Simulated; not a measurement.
## BAs with Fe replacing B — ⁵⁷Fe Mössbauer parameters

Cell: a supercell of BAs (zinc blende type, F-43m) built from a structure deposited in the COD, with the ions relaxed around the defect (PBE).

```cif
data_FeB26As27
_symmetry_space_group_name_H-M 'F-43m'
_symmetry_Int_Tables_number 216
_cell_length_a 14.3310
_cell_length_b 14.3310
_cell_length_c 14.3310
_cell_angle_alpha 90.000
_cell_angle_beta 90.000
_cell_angle_gamma 90.000
loop_
_atom_site_label
_atom_site_type_symbol
_atom_site_symmetry_multiplicity
_atom_site_Wyckoff_symbol
_atom_site_fract_x
_atom_site_fract_y
_atom_site_fract_z
Fe Fe 4 a 0.0000 0.0000 0.0000
B2 B 48 h 0.1677 0.0003 0.1677
B5 B 16 e 0.3334 0.8334 0.1666
B9 B 16 e 0.6665 0.6665 0.3335
B15 B 24 f 0.5000 0.6667 0.5000
As28 As 16 e 0.0885 0.9115 0.0885
As29 As 24 g 0.2500 0.9165 0.2500
As33 As 48 h 0.5832 0.7500 0.4168
As41 As 16 e 0.4167 0.5833 0.4167
As54 As 4 c 0.7500 0.2500 0.7500
```

One atom of each set is listed; the run and its k-mesh use a cell of 54 atoms with edges of 10.13, 10.13, 10.13 Å.

The numbers come from a DFT calculation (r2SCAN, plane waves and PAW, scalar-relativistic, collinear spin, 500 eV cutoff, Γ-centred 2×2×2 k-points, Fermi–Dirac smearing 0.01 eV). Start moments as typed (μB): 5 on each Fe, none on the rest. The program fits them to the shells of the files, so those used differ somewhat.

Isomer shifts (against α-Fe) follow from the electron density at the nucleus, δ = α(ρ − ρ₀), with α = -0.330 mm s⁻¹ a₀³ and ρ₀ = 14889.24 a₀⁻³ from a line fitted to 9 measured compounds at this level of theory (rms miss 0.08 mm/s). ΔE_Q = ½eQV_zz(1 + η²/3)^½ with Q = 0.160 b for the 14.4 keV state. B_c is the Fermi-contact field along the atom's own moment; orbital and dipolar fields are not included.

Q: Where do the absorption lines lie when the magnetic splitting is averaged out (above the ordering temperature, with the gradients of this state)?

A: Fe (1 atom a cell): δ = -0.17, |ΔE_Q| = 0.00 mm/s, a single line at -0.17 mm/s.

The defect repeats with the cell of 54 atoms, so it feels its images: sites between two images don't show the values beside a lone defect, and zeros or small values of η there can come from the images' arrangement. The relaxation keeps the site symmetry -43m of the start, so the impurity can't leave its site; a distortion that would localise the partly filled state isn't explored. The program didn't check the stability of this electronic state in full, so a lower one may lie near. The run lost most of its start moments on Fe; a state with other moments may lie lower. Shifts outside the range of the fitted compounds (-0.1 to 1.5 mm/s for Fe) are extrapolations. Semilocal functionals underestimate the core's spin polarisation, so contact fields of ionic iron come out too small in magnitude. On Fe B_c is a small difference of large parts, and can be wrong severalfold and even in sign.

Time and hardware: the run behind this (54 atoms in its input) took 2.6 min (wall time) on 4 threads of Arm Neoverse V2, with a peak memory of 6.3 GiB. Command: `dft run input.yaml --threads 4 --pin off --max-ram 10240MiB --backend cpu --events-out ev --progress --plain --runs-dir out`. The host was shared with other jobs. The program was a development build.
